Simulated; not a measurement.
# YP: the cell at several levels of theory

The task here is to estimate one member of a computed series from the others.

The runs shown are made with an electronic-structure code. PAW datasets, plane waves, zero pressure. Values at 0 K without nuclear motion; spin polarisation is off, and the phase may be a hypothetical one.

## The cell

Space group F-43m (No. 216), cubic; a = 6.657 Å in the conventional setting, 36.88 Å³ an atom. Near Y stand 4 P at 2.88 Å; near P stand 4 Y at 2.88 Å.

As a file:

```cif
data_structure
_symmetry_space_group_name_H-M 'P 1'
_symmetry_Int_Tables_number 1
_cell_length_a 4.7074
_cell_length_b 4.7074
_cell_length_c 4.7074
_cell_angle_alpha 60.000
_cell_angle_beta 60.000
_cell_angle_gamma 60.000
_cell_volume 73.76
loop_
_atom_site_label
_atom_site_type_symbol
_atom_site_fract_x
_atom_site_fract_y
_atom_site_fract_z
_atom_site_occupancy
Y1 Y 0.00000 0.00000 0.00000 1
P1 P 0.25000 0.25000 0.25000 1
```

The first run:

input.yaml reads:

```yaml
crystal:
  lattice:
    - [0.0, 3.328655242, 3.328655242]
    - [3.328655242, 0.0, 3.328655242]
    - [3.328655242, 3.328655242, 0.0]
  atoms:
    - { symbol: "Y", position: [0.0, 0.0, 0.0] }
    - { symbol: P, position: [0.25, 0.25, 0.25] }
kpoints:
  mp_grid: { grid: [6, 6, 6] }
hamiltonian:
  xc: pbe
scf:
  occupations: { method: fermi_dirac, width: 0.02 }
relax:
  f_tol: 0.005
  cell: {}
```

The run is started by

```bash
$ dft run input.yaml --threads 2 --pin off --max-ram 2211MiB --backend cpu --events-out ev --progress --plain --runs-dir out
```

Among the steps run: Relaxing with PBE; Relaxation with r2SCAN; Relaxing with PBEsol; LDA: cell and atoms; Relaxing with HSE06.

One table of the session follows, with a row left open; its other results are not shown here.

It belongs to the step «The cells side by side». 

| level | a (Å) | volume (Å³/atom) |
| --- | --- | --- |
| PBE | 6.290 | 31.104 |
| r2SCAN | 6.290 | 31.104 |
| PBEsol | 6.224 | 30.139 |
| LDA | 6.174 | 29.423 |
| HSE06 | ? | ? |

Q: Estimate the row for HSE06 from the others.

**Answer.** a (Å): 6.282; volume (Å³/atom): 30.991. In the column «a (Å)» it lies between PBEsol (6.224) and PBE (6.290).

The first relaxation changed the volume by -15.7 % from the start. The volume spreads over 5.7 % between the levels. LDA's volume lies 5.4 % below PBE's. The meshes differ: PBE 6×6×6, r2SCAN 6×6×6, PBEsol 6×6×6, LDA 6×6×6, HSE06 4×4×4.

Wall-clock times with 2 atoms in the input: LDA relaxation, 3.6 s; PBEsol relaxation, 4.3 s; PBE relaxation, 5.1 s; r2SCAN relaxation, 5.8 s; HSE06 relaxation, 35 s. They ran on 2 threads of Arm Neoverse V1. This isn't a like-for-like benchmark. The hosts were shared with other jobs. The program was a development build.
